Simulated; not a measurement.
NbBr₄, a known structure type with other elements, at an estimated volume

```
CELL_PARAMETERS angstrom
0.00000 7.21856 0.00000
4.14907 -3.60928 4.67997
4.46284 3.60928 -4.67997
ATOMIC_POSITIONS crystal
Br 0.66734 0.19182 0.85714
Br 0.33266 0.80818 0.14286
Br 0.26673 0.74410 0.69806
Br 0.22069 0.25590 0.30194
Br 0.73327 0.25590 0.30194
Br 0.77931 0.74410 0.69806
Br 0.21320 0.24133 0.81493
Br 0.78680 0.75867 0.18507
Nb 0.22198 0.00000 0.00000
Nb 0.77802 0.00000 0.00000
```

Level: PBEsol, no spin polarisation; 420 eV; 5×5×5 Γ-centred mesh; fermi-dirac occupations (width 0.1132 eV); the program, fixed geometry.

(1) What is the formation energy?

(2) Describe some of the short contacts.

(3) Metal or insulator? Give the gap.

(4) Give the Bader charges.

(5) What does the stress say?

(6) Where is the largest force?

(7) Which orbitals make up the band edges?

Origin: a known structure type with other elements, at an estimated volume, so it need not be a known compound. Caveats: atoms or cell far from equilibrium.

## Answers

(1) -0.87 eV an atom against the elements' usual phases (free molecules for gases, crystals otherwise, with no correction for O₂ or N₂), so it is bound against them; other compounds may still compete. Relaxing would lower it.

(2) Br–Nb at 2.42 Å: least valence density 0.62 e/Å³ and ELF 0.34 there. These are pseudo-fields; inside the PAW spheres they differ from the all-electron ones.

(3) The gap is 0.71 eV, indirect (the least direct gap found is 0.74 eV).

(4) Bader charges in e: Nb +1.73, Br -0.45 to -0.41. In the mean Nb gives up most and Br takes most.

(5) The pressure is 2.8 GPa (compression positive), so with the atoms held at these fractions the cell would first expand; the forces are large, so a full relaxation may end otherwise. The principal stresses 1.7, 3.2, 3.6 GPa differ, so its shape would change too.

(6) The largest is on Br1 (and as large on other atoms): 1.61 eV/Å, components (0.11, 0.00, 1.61). It makes 128° with the line to a nearest neighbour, Nb9 at 2.55 Å.

(7) Within 0.7 eV of the edges, the states project mainly on Nb d (81 %) and Br p (16 %) below the gap and on Nb d (66 %) and Br p (31 %) above it.

Time and hardware: the run behind this (10 atoms in its input) took 1.7 min on one thread (processor not recorded). The program was a development build.
